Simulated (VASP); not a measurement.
Crystal: TaTi.

```
Ti Ta
1.0
     2.89184    0.00000    0.00000
     0.00000    2.89184    0.00000
     0.00000    0.00000    4.24142
Ti Ta
1 1
Cartesian
  1.4459 1.4459 0.0000
  1.4459 1.4459 2.1207
```

The cell was built by a generator and needn't be a form met in nature.

| Property | Result |
| --- | --- |
| Program | VASP 6.6.1 |
| Task | relaxation of cell and atoms |
| Functional | PBE |
| Potentials or basis | VASP PAW PBE potentials, release 64 (Ti_sv, Ta_pv) |
| Cutoff | 520 eV |
| k mesh | 7 × 7 × 5 |
| Occupations | gaussian, width 0.15 eV |
| Spin | no spin polarisation |

At the start: pressure 28.2 GPa; volume 17.73 Å³/atom.

Question: How do energy, volume and symmetry change on relaxing?

Answer: Over 9 steps the energy falls by 931.7 meV/atom and the volume is 19.58 Å³/atom (+10.4 %); space group P4/mmm (No. 123, to 0.05 Å).

Step by step:
```
step  energy change (eV)  largest force (eV/Å)  pressure (GPa)  volume (Å³)
   1              0.0000                0.0000           28.18        35.47
   2             -0.7563                0.0000          -18.09        52.14
   3             -1.5329                0.0000           -8.05        43.78
   4             -1.5348                0.0000          -10.10        44.75
   5             -1.5378                0.0000           -9.45        44.33
   6             -1.8423                0.0000            0.30        38.88
   7             -1.8585                0.0000           -1.53        39.80
   8             -1.8628                0.0000            0.58        38.96
   9             -1.8635                0.0000            0.35        39.17
```

Final structure:
```xyz
2
Lattice="2.7084 0.0000 0.0000 0.0000 2.7084 0.0000 0.0000 0.0000 5.3398" Properties=species:S:1:pos:R:3 pbc="T T T"
Ti    1.3542    1.3542    0.0000
Ta    1.3542    1.3542    2.6699
```

Time and hardware: the PBE cell relaxation behind this (2 atoms in its input) needed 42 s (wall time) on one MPI rank of Intel Xeon 6975P-C (Granite Rapids). Launch command: `mpirun -np 1 vasp_std > vasp.out`. The host was shared with other jobs, which can slow a run.
